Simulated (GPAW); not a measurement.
Crystal: Nb.

```
Nb
1.0
     2.71964    0.00000    0.00000
     0.00000    2.71964    0.00000
     0.00000    0.00000    2.71964
Nb
1
Cartesian
  1.3598 1.3598 1.3598
```

The cell was built by a generator and needn't be a form met in nature.

```yaml
Program: GPAW 26.7.0
Task: relaxation of cell and atoms
Functional: PBE
Potentials_or_basis: GPAW PAW data sets (gpaw-data 1.2.1)
Cutoff: 600 eV
Basis: pw
k_mesh: 8 × 8 × 8
Occupations: fermi-dirac, width 0.05 eV
Spin: no spin polarisation
```

At the start: pressure -2.1 GPa; volume 20.12 Å³/atom.

Q: Where does the relaxation end?

A: Over 3 steps the energy falls by 2.1 meV/atom and the volume is 19.80 Å³/atom (-1.6 %); space group Pm-3m (No. 221, to 0.05 Å).

Step by step:
```tsv
step	energy change (eV)	largest force (eV/Å)	pressure (GPa)	volume (Å³)
1	0.0000	0.0000	-2.07	20.12
2	-0.0019	0.0000	-0.63	19.89
3	-0.0021	0.0000	0.01	19.80
```

Final structure:
```cif
data_structure
_symmetry_space_group_name_H-M 'P 1'
_symmetry_Int_Tables_number 1
_cell_length_a 2.7053
_cell_length_b 2.7053
_cell_length_c 2.7053
_cell_angle_alpha 90.000
_cell_angle_beta 90.000
_cell_angle_gamma 90.000
_cell_volume 19.80
loop_
_atom_site_label
_atom_site_type_symbol
_atom_site_fract_x
_atom_site_fract_y
_atom_site_fract_z
_atom_site_occupancy
Nb1 Nb 0.50000 0.50000 0.50000 1
```

Caveat: the real-space grid changes only in steps as the cell moves.

Time and hardware: the PBE cell relaxation behind this took 13 s (wall time) on one thread of Arm Neoverse V1. The host was shared, so the time is rough.
